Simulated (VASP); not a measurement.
# AlP (a cell with a defect) in VASP: notebook

Runs on AlP (a cell with a defect). Level: PBEsol. Tasks: single point, molecular dynamics.

Program: VASP 6.6.1. These are calculated values, not measurements. Logs are shortened: lines on timing, memory, paths and dates and some standing lists are left out, and cuts for length are marked.

### 1 The crystal as given

The cell holds a defect, 4 atoms: a = 6.659 Å, b = 3.659 Å, c = 3.819 Å, α = 62.30°, β = 71.05°, γ = 91.51°.

The cell was built by a generator and needn't be a form met in nature.

### 2 Single point, PBEsol

File INCAR:

```
SYSTEM = AlP
PREC = Accurate
ENCUT = 520
EDIFF = 1E-6
ISMEAR = 0
SIGMA = 0.001
LREAL = .False.
LASPH = .True.
NELM = 80
ALGO = Fast
ISIF = 2
LWAVE = .False.
LCHARG = .False.
GGA = PS
NBANDS = 16
```

File KPOINTS:

```
Automatic mesh
0
Gamma
  3 5 5
  0 0 0
```

File POSCAR:

```
AlP
1.0
   -2.6683450000      5.5439030000      2.5475600000
    2.5987490000     -0.0484280000      2.5748210000
    2.6174530000      2.7800710000     -0.0671310000
Al P
2 2
Direct
    1.0046645354      0.0032803470      0.9806868705
    0.6205672033      0.9169801013      0.2746243287
    0.5183748541      0.5308056165      0.0408230386
    0.1543768333      0.3496207881      0.2355721298
```

Potentials or basis: VASP PAW PBE potentials, release 64 (Al, P).

Launch:

```sh
$ cat potpaw_PBE.64/Al/POTCAR potpaw_PBE.64/P/POTCAR > POTCAR
$ mpirun -np 1 vasp_std > vasp.out
```

OUTCAR:

```text
SYSTEM = AlP
   PREC = Accurate
   ENCUT = 520
   EDIFF = 1E-6
   ISMEAR = 0
   LREAL = .False.
   LASPH = .True.
   NELM = 80
   ISIF = 2
   GGA = PS

 ion  position               nearest neighbor table
   1  0.005  0.003  0.981-   4 2.29   4 2.33   2 2.38   4 2.50
   2  0.621  0.917  0.275-   3 2.18   3 2.22   1 2.38   3 2.42
   3  0.518  0.531  0.041-   2 2.18   2 2.22   4 2.27   2 2.42
   4  0.154  0.350  0.236-   3 2.27   1 2.29   1 2.33   1 2.50

  LATTYP: Found a triclinic cell.
 ALAT       =     3.6586260834
 B/A-ratio  =     1.0438201702
 C/A-ratio  =     1.7613073699
 COS(alpha) =     0.0068029254
 COS(beta)  =     0.2649975155
 COS(gamma) =     0.4648276925

  Lattice vectors:

 A1 = (   2.5987490000,  -0.0484280000,   2.5748210000)
 A2 = (   2.6174530000,   2.7800710000,  -0.0671310000)
 A3 = (  -2.6870490000,   2.7154040000,   5.1895120000)

Analysis of symmetry for initial positions (statically):
=====================================================================
 Subroutine PRICEL returns:
 Original cell was already a primitive cell.

 Routine SETGRP: Setting up the symmetry group for a
 triclinic supercell.

 Subroutine GETGRP returns: Found  1 space group operations
 (whereof  1 operations were pure point group operations)
 out of a pool of  2 trial point group operations.

The static configuration has the point symmetry C_1 .

Analysis of symmetry for dynamics (positions and initial velocities):
=====================================================================
 Subroutine PRICEL returns:
 Original cell was already a primitive cell.

 Routine SETGRP: Setting up the symmetry group for a
 triclinic supercell.

 Subroutine GETGRP returns: Found  1 space group operations
 (whereof  1 operations were pure point group operations)
 out of a pool of  2 trial point group operations.

The dynamic configuration has the point symmetry C_1 .

 Subroutine INISYM returns: Found  1 space group operations
 (whereof  1 operations are pure point group operations),
 and found     1 'primitive' translations

----------------------------------------------------------------------------------------

                                     Primitive cell

[... 94 lines left out ...]
   EDIFF  = 0.1E-05   stopping-criterion for ELM
   LREAL  =      F    real-space projection
   EDIFFG = 0.1E-04   stopping-criterion for IOM
   NSW    =      0    number of steps for IOM
   IBRION =     -1    ionic relax: 0-MD 1-quasi-New 2-CG
   NFREE  =      0    steps in history (QN), initial steepest desc. (CG)
   ISIF   =      2    stress and relaxation
   ISYM   =      2    0-nonsym 1-usesym 2-fastsym
   POTIM  = 0.5000    time-step for ionic-motion
   TEBEG  =    0.0;   TEEND  =   0.0 temperature during run
   PSTRESS=    0.0 pullay stress
   NELECT =      16.0000    total number of electrons
   NUPDOWN=      -1.0000    fix difference up-down
   EMIN   =  10.00;   EMAX   =-10.00  energy-range for DOS
   EFERMI =   0.00;   METHOD = LEGACY
   ISMEAR =     0;   SIGMA  =   0.00  broadening in eV -4-tet -1-fermi 0-gaus
   EFERMI_NEDOS =   21; number of points for ismear=-14 and -15
   IALGO  =     68    algorithm
   IMIX   =      4    mixing-type and parameters
     AMIX     =   0.40;   BMIX     =  1.00
     AMIX_MAG =   1.60;   BMIX_MAG =  1.00
  volume/ion in A,a.u.               =      19.04       128.47
  Fermi-wavevector in a.u.,A,eV,Ry     =   0.973250  1.839175 12.887644  0.947215
  Thomas-Fermi vector in A             =   2.103614
   LORBIT       =      0    0 simple, 1 ext, 2 COOP (PROOUT), +10 PAW based schemes
   GGA     = PS    functional components
   LHFCALC =     F    Hartree Fock is set to
   AEXX    =    0.0000 exact exchange contribution
   IVDW    =     0    specifies the selected vdW correction
   LEPSILON=     F    determine dielectric tensor
   LRPA    =     F    only Hartree local field effects (RPA)
 non-spin polarized calculation
 RMM-DIIS sequential band-by-band and
 Gauss-broadening in eV      SIGMA  =   0.00
  energy-cutoff  :      520.00
  volume of cell :       76.15
 maximum number of plane-waves:      2065
 NGX is ok and might be reduce to    50
   NGX = 25   NGY = 13   NGZ = 15

 number of electron      16.0000000 magnetization

 Free energy of the ion-electron system (eV)
  ---------------------------------------------------
  ext. energy  EPLUGINS =         0.00000000
  ---------------------------------------------------
  free energy    TOTEN  =       -20.08394127 eV

  energy without entropy =      -20.08392623  energy(sigma->0) =      -20.08393375

 E-fermi :   6.1323     XC(G=0):  -9.6564

 val. band max:        6.1323449581   @ k =  -0.3333   0.4000   0.4000
 cond. band min:       6.1788469841   @ k =   0.3333  -0.4000   0.4000
 fundamental gap:      0.0465020261
 Fermi energy:         6.1323449581

 k-point     1 :       0.0000    0.0000    0.0000
  band No.  band energies     occupation
      1      -7.3293      2.00000
      2      -4.5518      2.00000
      3      -1.0083      2.00000
      4       3.7085      2.00000
      5       3.9465      2.00000
      6       5.0735      2.00000
[... 433 lines left out ...]
      3      -0.7833      2.00000
      4       0.0134      2.00000
      5       2.2308      2.00000
      6       3.0310      2.00000
[... 8 lines left out ...]
     15      13.9946      0.00000
     16      15.0464      0.00000

 [... further k-points ...]

------------------------ aborting loop because EDIFF is reached ----------------------------------------

  FORCE on cell =-STRESS in cart. coord.  units (eV):
  Direction    XX          YY          ZZ          XY          YZ          ZX
  --------------------------------------------------------------------------------------
  -------------------------------------------------------------------------------------
  Total        5.8460376      2.8492651      5.1257240      0.0160250      2.1682817      1.4708917
  in kB      122.9987362     59.9476150    107.8435732      0.3371615     45.6199447     30.9470843
  external PRESSURE =      96.9299748 kB  Pullay stress =       0.0000000 kB

 VOLUME and BASIS-vectors are now :
 -----------------------------------------------------------------------------
  energy-cutoff  :      520.00
  volume of cell :       76.15
      direct lattice vectors                 reciprocal lattice vectors
    -2.668345000  5.543903000  2.547560000    -0.093958074  0.090793220  0.096538900
     2.598749000 -0.048428000  2.574821000     0.097892810 -0.085212943  0.287971267
     2.617453000  2.780071000 -0.067131000     0.189072583  0.177162564 -0.187497522

 POSITION                                       TOTAL-FORCE (eV/Angst)
 -----------------------------------------------------------------------------------
      2.56298      2.75208     -0.04551        -1.629248      1.172134      0.077250
      1.44593      4.15943      3.92356         1.068662      1.391337     -0.413272
      0.10308      2.96161      2.68458        -0.005443     -2.526539     -0.601636
      1.11325      1.49383      1.27768         0.566029     -0.036932      0.937659
 -----------------------------------------------------------------------------------
    total drift:                                0.000056      0.000213     -0.000198

  FREE ENERGIE OF THE ION-ELECTRON SYSTEM (eV)
  ---------------------------------------------------
  free  energy   TOTEN  =       -20.0839412740 eV

  energy  without entropy=      -20.0839262290  energy(sigma->0) =      -20.08393375
```

OSZICAR:

```text
N       E                     dE             d eps       ncg     rms          rms(c)
DAV:   1     0.333665998429E+02    0.33367E+02   -0.57174E+03  1216   0.790E+02
DAV:   2    -0.179543119436E+02   -0.51321E+02   -0.46434E+02  1640   0.127E+02
DAV:   3    -0.206091701528E+02   -0.26549E+01   -0.26381E+01  1664   0.287E+01
DAV:   4    -0.206400979983E+02   -0.30928E-01   -0.30922E-01  1528   0.380E+00
DAV:   5    -0.206407452501E+02   -0.64725E-03   -0.64721E-03  1680   0.545E-01    0.689E+00
RMM:   6    -0.202144648350E+02    0.42628E+00   -0.28646E-01  1217   0.222E+00    0.423E+00
RMM:   7    -0.200885997145E+02    0.12587E+00   -0.42940E-01  1273   0.288E+00    0.827E-01
RMM:   8    -0.200835236451E+02    0.50761E-02   -0.41454E-02  1288   0.119E+00    0.153E-01
RMM:   9    -0.200838257725E+02   -0.30213E-03   -0.57772E-03  1512   0.496E-01    0.127E-01
RMM:  10    -0.200839166020E+02   -0.90829E-04   -0.11439E-03  1474   0.231E-01    0.578E-02
RMM:  11    -0.200839377788E+02   -0.21177E-04   -0.29799E-04  1435   0.121E-01    0.278E-02
RMM:  12    -0.200839396344E+02   -0.18557E-05   -0.79950E-05  1522   0.556E-02    0.252E-02
RMM:  13    -0.200839414649E+02   -0.18305E-05   -0.17632E-05  1575   0.283E-02    0.126E-02
RMM:  14    -0.200839412740E+02    0.19084E-06   -0.35698E-06  1202   0.120E-02
   1 F= -.20083941E+02 E0= -.20083934E+02  d E =-.150451E-04
```

stdout:

```text
POSCAR found type information on POSCAR AlP
 POSCAR found :  2 types and       4 ions
 scaLAPACK will be used
 -----------------------------------------------------------------------------
|                                                                             |
|                                                                             |
|     You enforced a specific xc type in the INCAR file but a different       |
|     I HOPE YOU KNOW WHAT YOU ARE DOING!                                     |
|                                                                             |
 -----------------------------------------------------------------------------

 LDA part: xc-table for (Slater+PW92), standard interpolation
 POSCAR, INCAR and KPOINTS ok, starting setup
 FFT: planning ... GRIDC
 FFT: planning ... GRID_SOFT
 FFT: planning ... GRID
 WAVECAR not read
 entering main loop
```

It took 50 s on 1 thread of Intel Xeon Platinum 8259CL at 2.50GHz (Skylake/Cascade Lake), shared host; peak memory 0.2 GiB.

What came out:

| Quantity | Value |
| --- | --- |
| Free energy | -20.0839 eV |
| Pressure | 9.7 GPa |
| Largest force | 2.597 eV/Å |
| Band gap on the k mesh | none (metal or under the smearing width) |

Forces on the atoms (eV/Å):
```
Al  -1.629  1.172  0.077
Al   1.069  1.391 -0.413
P   -0.005 -2.527 -0.602
P    0.566 -0.037  0.938
```

Caveat: the k mesh is coarse (spacing up to 0.40 Å⁻¹), so the values aren't converged; the PAW data sets were made with another functional, which shifts forces and pressure a little.

### 3 Single point, PBEsol

File INCAR:

```
SYSTEM = AlP
PREC = Accurate ; ENCUT = 520
EDIFF = 1E-6 ; ISMEAR = 0
SIGMA = 0.001 ; LREAL = .FALSE.
LASPH = .TRUE. ; NELM = 100
ALGO = Fast ; ISIF = 2
LWAVE = .FALSE. ; LCHARG = .FALSE.
GGA = PS ; NBANDS = 16
```

File KPOINTS:

```
Automatic mesh
0
G
  3 5 5
  0 0 0
```

File POSCAR:

```
AlP
1.0
   -2.6683450000      5.5439030000      2.5475600000
    2.5987490000     -0.0484280000      2.5748210000
    2.6174530000      2.7800710000     -0.0671310000
Al P
2 2
Direct
    1.0360884914     -0.0270845726      0.9856947008
    0.6102794964      0.8863604938      0.3396828122
    0.4964090977      0.5682800497      0.0011822649
    0.1579307306      0.3652704160      0.2141775028
```

Potentials or basis: VASP PAW PBE potentials, release 64 (Al, P).

Launch:

```sh
$ cat potpaw_PBE.64/Al/POTCAR potpaw_PBE.64/P/POTCAR > POTCAR
$ mpirun -np 1 vasp_std > vasp.out
```

Wall time 52 s (1 thread of Intel Xeon Platinum 8259CL at 2.50GHz (Skylake/Cascade Lake), shared host); peak memory 0.2 GiB.

It converged, with:

| Property | Result |
| --- | --- |
| Free energy | -19.7934 eV |
| Pressure | 12.2 GPa |
| Largest force | 4.747 eV/Å |
| Band gap on the k mesh | none (metal or under the smearing width) |

Forces on the atoms (eV/Å):
```
Al   0.408 -1.704 -0.483
Al  -2.730 -2.179  3.214
P    1.540  3.427 -1.861
P    0.783  0.456 -0.870
```

Stress tensor (GPa, compression positive):
```
12.64  3.33 -4.12
 3.33  9.87  0.96
-4.12  0.96 14.23
```

Levels at points of the mesh, in eV from the Fermi level:
```tsv
k point	band 6	band 7	band 8	band 9	band 10	band 11
(0.00, 0.00, 0.00)	-1.21	-0.63	0.20	0.80	2.30	3.11
```

Caveat: the k mesh is coarse (spacing up to 0.40 Å⁻¹), so the values aren't converged; the PAW data sets were made with another functional, which shifts forces and pressure a little.

### 4 Single point, PBEsol

File INCAR:

```
SYSTEM = AlP
PREC     = Accurate       ! precision mode
ENCUT    = 520            ! plane-wave cutoff, eV
EDIFF    = 1E-6           ! SCF threshold, eV
ISMEAR   = 0              ! smearing method
SIGMA    = 0.001          ! smearing width, eV
LREAL    = .FALSE.        ! projectors in reciprocal space
LASPH    = .TRUE.         ! aspherical terms in the spheres
NELM     = 80             ! most SCF steps
ALGO     = Fast           ! electronic algorithm
ISIF     = 2              ! what is computed and relaxed
LWAVE    = .FALSE.        ! write WAVECAR
LCHARG   = .FALSE.        ! write CHGCAR
GGA      = PS             ! functional
NBANDS   = 16             ! bands
```

KPOINTS is that of step 3.

File POSCAR:

```
AlP
1.0
   -2.6683450000      5.5439030000      2.5475600000
    2.5987490000     -0.0484280000      2.5748210000
    2.6174530000      2.7800710000     -0.0671310000
Al P
2 2
Direct
    1.0477937036     -0.0458148506      0.9814733587
    0.6203131530      0.9033127665      0.3205323464
    0.4806285585      0.5693587546      0.0189922481
    0.1547743175      0.3657408559      0.2167269451
```

Launch:

```sh
$ cat potpaw_PBE.64/Al/POTCAR potpaw_PBE.64/P/POTCAR > POTCAR
$ mpirun -np 1 vasp_std > vasp.out
```

Wall time 49 s (1 thread of Intel Xeon Platinum 8259CL at 2.50GHz (Skylake/Cascade Lake), shared host); peak memory 0.2 GiB.

Results (log left out):

| Item | Value |
| --- | --- |
| Free energy | -19.8092 eV |
| Pressure | 12.3 GPa |
| Largest force | 3.151 eV/Å |
| Band gap on the k mesh | none (metal or under the smearing width) |

Forces in eV/Å, atoms in the order of the input:
```
Al   1.655 -2.530  0.360
Al  -1.404 -1.045  1.919
P   -0.369  3.112  0.324
P    0.118  0.463 -2.603
```

Stress tensor (GPa, compression positive):
```
11.60 -2.31 -2.13
-2.31  9.68  3.01
-2.13  3.01 15.76
```

Levels at points of the mesh, in eV from the Fermi level:
```tsv
k point	band 4	band 5	band 6	band 7	band 8	band 9	band 10	band 11	band 12	band 13
(0.00, 0.00, 0.00)	-3.29	-2.63	-1.11	-0.67	0.11	0.79	2.53	2.95	3.52	3.65
```

Caveat: the k mesh is coarse (spacing up to 0.40 Å⁻¹), so the values aren't converged; the PAW data sets were made with another functional, which shifts forces and pressure a little.

### 5 Molecular dynamics, PBEsol

File INCAR:

```
ALGO     = Normal         # electronic algorithm
EDIFF    = 1E-5           # SCF threshold, eV
ENCUT    = 520            # plane-wave cutoff, eV
GGA      = PS             # functional
IBRION   = 0              # ionic algorithm
ISIF     = 2              # what is computed and relaxed
ISMEAR   = 0              # smearing method
ISYM     = 0            
LASPH    = T              # aspherical terms in the spheres
LCHARG   = F              # write CHGCAR
LREAL    = F              # projectors in reciprocal space
LWAVE    = F              # write WAVECAR
MDALGO   = 2            
NBANDS   = 16             # bands
NELM     = 60             # most SCF steps
NELMIN   = 4            
NSW      = 40             # ionic steps
POTIM    = 1.0            # step
PREC     = Accurate       # precision mode
RANDOM_SEED= 515304 0 0   
SIGMA    = 0.001          # smearing width, eV
SMASS    = 0            
TEBEG    = 300.0        
TEEND    = 300.0
```

File KPOINTS:

```
k-points
0
Gamma
  3 5 5
```

File POSCAR:

```
AlP
1.0
   -2.6683450000      5.5439030000      2.5475600000
    2.5987490000     -0.0484280000      2.5748210000
    2.6174530000      2.7800710000     -0.0671310000
Al P
2 2
Direct
    0.9880310000      0.0211310000      0.9685110000
    0.6317190000      0.9412360000      0.2295010000
    0.5255730000      0.4947250000      0.0718940000
    0.1519540000      0.3490220000      0.2544150000
```

Launch:

```sh
$ cat potpaw_PBE.64/Al/POTCAR potpaw_PBE.64/P/POTCAR > POTCAR
$ mpirun -np 1 vasp_std > vasp.out
```

Run time: 8 min. Hardware: 1 thread of Intel Xeon Platinum 8259CL at 2.50GHz (Skylake/Cascade Lake), shared host; peak memory 0.25 GiB.

The path:
| step | potential energy change (eV) | largest force (eV/Å) | pressure (GPa) | volume (Å³) | temperature (K) |
| --- | --- | --- | --- | --- | --- |
| 1 | 0.0000 | 5.2152 | 14.93 | 76.15 | 301 |
| 2 | -0.0081 | 5.3701 | 14.90 | 76.15 | 321 |
| 3 | -0.0354 | 5.4857 | 14.82 | 76.15 | 390 |
| 4 | -0.0821 | 5.5745 | 14.75 | 76.15 | 506 |
| 5 | -0.1482 | 5.5854 | 14.48 | 76.15 | 659 |
| 6 | -0.2314 | 5.5241 | 14.13 | 76.15 | 829 |
| 7 | -0.3290 | 5.4140 | 13.89 | 76.15 | 986 |
| 8 | -0.4364 | 5.2542 | 13.46 | 76.15 | 1094 |
| 9 | -0.5469 | 5.0527 | 13.07 | 76.15 | 1127 |
| 10 | -0.6546 | 4.8274 | 12.70 | 76.15 | 1080 |
| 11 | -0.7551 | 4.5949 | 12.35 | 76.15 | 972 |
| 12 | -0.8458 | 4.3664 | 12.04 | 76.15 | 834 |
| 13 | -0.9260 | 4.1661 | 11.78 | 76.15 | 694 |
| 14 | -0.9959 | 3.9992 | 11.66 | 76.15 | 567 |
| 15 | -1.0568 | 3.8177 | 11.45 | 76.15 | 463 |
| 16 | -1.1099 | 3.6526 | 11.26 | 76.15 | 380 |
| 17 | -1.1563 | 3.5021 | 11.10 | 76.15 | 316 |
| 18 | -1.1975 | 3.3644 | 10.95 | 76.15 | 267 |
| 19 | -1.2342 | 3.2375 | 10.82 | 76.15 | 231 |
| 20 | -1.2674 | 3.1194 | 10.71 | 76.15 | 203 |
| 21 | -1.2977 | 3.0087 | 10.60 | 76.15 | 182 |
| 22 | -1.3257 | 2.9039 | 10.50 | 76.15 | 166 |
| 23 | -1.3516 | 2.8039 | 10.41 | 76.15 | 154 |
| 24 | -1.3760 | 2.7078 | 10.33 | 76.15 | 145 |
| 25 | -1.3989 | 2.6148 | 10.25 | 76.15 | 137 |
| 26 | -1.4205 | 2.5243 | 10.17 | 76.15 | 132 |
| 27 | -1.4411 | 2.4359 | 10.10 | 76.15 | 128 |
| 28 | -1.4608 | 2.3490 | 10.03 | 76.15 | 124 |
| 29 | -1.4796 | 2.2633 | 9.97 | 76.15 | 122 |
| 30 | -1.4976 | 2.1787 | 9.90 | 76.15 | 120 |
| 31 | -1.5149 | 2.0947 | 9.85 | 76.15 | 119 |
| 32 | -1.5315 | 2.0114 | 9.79 | 76.15 | 118 |
| 33 | -1.5474 | 1.9284 | 9.74 | 76.15 | 117 |
| 34 | -1.5628 | 1.8458 | 9.68 | 76.15 | 117 |
| 35 | -1.5774 | 1.7633 | 9.64 | 76.15 | 117 |
| 36 | -1.5915 | 1.6810 | 9.59 | 76.15 | 117 |
| 37 | -1.6050 | 1.5987 | 9.55 | 76.15 | 117 |
| 38 | -1.6180 | 1.5165 | 9.50 | 76.15 | 118 |
| 39 | -1.6303 | 1.4342 | 9.47 | 76.15 | 118 |
| 40 | -1.6420 | 1.3519 | 9.43 | 76.15 | 119 |

Caveat: the k mesh is coarse (spacing up to 0.40 Å⁻¹), so the values aren't converged; the PAW data sets were made with another functional, which shifts forces and pressure a little.
